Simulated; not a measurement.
Method: DFT PBE, scalar-relativistic, plane waves, PAW. Cutoff 420 eV, Γ-centred meshes of about 0.25 Å⁻¹ or finer for metals and 0.3 Å⁻¹ for insulators (2π included), Gaussian smearing. No spin polarisation.

Relaxed structures of ZrH₄, with energies over the first row. Coordination counts H atoms around Zr (those within 1.25 times the shortest such distance or 1.15 times the sum of covalent radii; a plus sign parts nearer from farther groups).

| # | form | sites | V (Å³/atom) | coordination | ΔE (meV/atom) |
| --- | --- | --- | --- | --- | --- |
| 1 | Cmcm | Zr 4c; H 4c, 4c, 8g | 7.4 | Zr 11 | 0 |
| 2 | P-6m2 | Zr 1b; H 2h, 1a, 1f | 8.0 | Zr 11 | 87 |
| 3 | R3m | Zr 3a; H 3a, 9b | 6.8 | Zr 10+3 | 100 |
| 4 | C2 | Zr 2a; H 4c, 4c | 6.8 | Zr 12 | 104 |
| 5 | C2/c | Zr 4e; H 8f, 8f | 7.0 | Zr 10+2 | 104 |

A further structure, relaxed alike:

```
Zr H
1.0
    -2.34540    2.34540    1.55859
     2.34540   -2.34540    1.55859
     2.34540    2.34540   -1.55859
Zr H
1 4
Direct
  0.00000 0.00000 0.00000
  0.22070 0.38635 0.60705
  0.77930 0.61365 0.39295
  0.38635 0.77930 0.16565
  0.61365 0.22070 0.83435
```

Question: Place it among the others.

Answer: It falls between rows 1 and 2, 67 meV/atom above row 1, with space group I4/m (No. 87) and 6.9 Å³/atom. Counting H atoms around Zr, this cell has Zr 12 and row 1 has Zr 11. Around Zr lie 12 H at 2.09–2.10 Å, 4 H at 3.06 Å and 2 Zr at 3.12 Å; around H lie 4 H at 2.00–2.03 Å, 3 Zr at 2.09–2.10 Å and 5 H at 2.27–2.33 Å.

For metals, differences of a few meV/atom aren't resolved. With hydrogen, zero-point motion can shift such differences by 10 meV/atom or more. Trial moments fell under 0.15 μB along the way in Cmcm, I4/m, P-6m2, R3m, C2 and C2/c; another start might hold them. Row 1 has imaginary phonons (to 1098i cm⁻¹), so it is a saddle point at this level. With atoms moved at random, row 2 (by 49 meV/atom) fell into a lower structure and the further cell came back. Row 3, row 4 and row 5 had no clear such test and can be saddle points.

Wall time of the runs, where recorded: PBE single point (6 runs, 5 to 10 atoms), 1.2 to 5.6 s each on one thread; PBE cell relaxation (6 runs, 5 to 10 atoms), 8.9 to 28 s each on one thread; PBE phonon run, 2.5 min on 3 threads. They ran on AMD EPYC 9R45 (Zen 5). Launch command of the longest: `dft run input.yaml --threads 3 --pin off --max-ram 7680MiB --backend cpu --events-out ev --progress --plain --runs-dir out`. This isn't a like-for-like benchmark. The hosts were shared, so the times are rough. The program was a development build.
